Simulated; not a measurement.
Method: DFT PBE, scalar-relativistic, plane waves, PAW. All cells share a 420 eV cutoff and Γ-centred k meshes spaced about 0.3 Å⁻¹ or finer (0.25 for metals, 2π included). No spin polarisation.

All energies are static (0 K, no zero-point motion).

Two relaxed structures of Sc3BP4:

1.

Space group P1 (No. 1). a = 3.763 Å, b = 6.357 Å, c = 6.645 Å, α = 70.22°, β = 78.88°, γ = 77.38°
```csv
atom,site,symmetry,x,y,z
Sc,1a,1,0.7805,0.4239,0.7950
Sc,1a,1,0.2339,0.5840,0.2290
Sc,1a,1,0.0212,0.9803,0.5172
B,1a,1,0.4456,0.0574,0.8942
P,1a,1,0.3973,0.2436,0.5997
P,1a,1,0.2554,0.2214,0.0942
P,1a,1,0.7622,0.7672,0.9362
P,1a,1,0.6351,0.7420,0.4240
```

2.

Space group Fmm2 (No. 42). a = 7.375 Å, b = 10.897 Å, c = 7.605 Å, α = 90.00°, β = 90.00°, γ = 90.00°
| atom | site | symmetry | x | y | z |
| --- | --- | --- | --- | --- | --- |
| Sc | 8b | ..2 | 0.2500 | 0.2500 | 0.4566 |
| Sc | 4a | mm2 | 0.5000 | 0.0000 | 0.7144 |
| B | 4a | mm2 | 0.5000 | 0.0000 | 0.3688 |
| P | 8c | m.. | 0.0000 | 0.2449 | 0.2085 |
| P | 8d | .m. | 0.2332 | 0.0000 | 0.9445 |

Problem. Which form is favoured at zero pressure, and by what margin per atom?

Solution. They are level within the accuracy (3 meV/atom apart, with cell 1 the lower in these runs). Cell 1 has space group P1 (No. 1), 18.1 Å³/atom and no gap on its mesh; cell 2 has Sc and B ordered on rock salt sites, space group Fmm2 (No. 42), 19.1 Å³/atom and no gap. The shortest distance is 1.90 Å (B–P) in cell 1 and 1.81 Å (B–P) in cell 2. In cell 1, around Sc on its first site lie 6 P at 2.64–2.74 Å, 1 B at 2.72 Å and 1 B at 3.03 Å; B is surrounded by 3 P at 1.90–1.93 Å, 1 Sc at 2.72 Å and 3 Sc at 3.03–3.24 Å; P on its first site has 1 B at 1.93 Å and 5 Sc at 2.65–2.74 Å; 5 more sites not described. In cell 2, Sc on a site of symmetry 2 is surrounded by 6 P at 2.64–2.73 Å; B has 2 P at 1.81 Å, 1 Sc at 2.63 Å and 2 P at 3.04 Å; P on its first site is surrounded by 5 Sc at 2.64–2.67 Å and 1 B at 3.04 Å; 2 more sites not described. Both come from trial cells of a structure search, whose lowest cell (R3m, 18.7 Å³/atom) lies 141 meV/atom below the lower of the two.

The k mesh leaves some 4 meV/atom of noise in the energy of each metallic cell. Trial moments fell under 0.15 μB along the way in P1 and Fmm2; another start might hold them. Cells relaxed within their symmetry can be saddle points. Some structure types and database cells were kept out of the candidates from the start, so a known form may be missing.

Wall-clock times with 8 atoms in the input, where recorded: PBE single point (2 runs), 30 to 85 s each; PBE cell relaxation (3 runs), 71 s to 6.8 min each. They ran on one thread of AMD EPYC 7B13 (Zen 3). Launch command: `dft run input.yaml --threads 1 --pin off --max-ram 2560MiB --backend cpu --events-out ev --progress --plain --runs-dir out`. Each time covers all that its run computed. The hosts were shared, so the times are rough. The program was a development build.
